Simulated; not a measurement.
MgSe (wurtzite) (r2SCAN geometry), in the program:

Space group P6_3mc (No. 186). a = 4.223 Å, b = 4.223 Å, c = 6.812 Å, α = 90.00°, β = 90.00°, γ = 120.00°
```csv
atom,site,symmetry,x,y,z
Mg,2b,3m.,0.3333,0.6667,0.9981
Se,2b,3m.,0.3333,0.6667,0.3769
```

G0W0@r2SCAN with 576 empty bands, a screening cutoff of 180 eV and a 6×6×2 mesh (PAW, contour deformation) gives 4.510 eV over the mesh points, from an r2SCAN gap of 3.351 eV; it sums over 602 bands with 579 plane waves in the screening and a wave cutoff of 500 eV. G0W0 here is at a finite number of bands, screening cutoff and k mesh, not at the basis limit. The cell comes from a prototype generator: it can be a known phase or a hypothetical one. Spin polarisation is off.

Problem. Estimate the gap with mesh 6×6×4, empty bands 170, screening cutoff 80 eV.

Solution. 4.355 eV (-0.155 eV), from a Kohn-Sham gap of 3.351 eV.

Problem. Estimate the gap with starting point PBE.

Solution. 4.159 eV (-0.351 eV), from a Kohn-Sham gap of 2.660 eV.

Spin-orbit coupling is left out.

Time and hardware: 3 timed runs behind this (inputs of 4 atoms) needed 48 to 59 s of wall time each, on one NVIDIA H100 GPU, with 2 threads of AMD EPYC 7R13 (Zen 3). The hosts were shared with other jobs. The program was a development build.
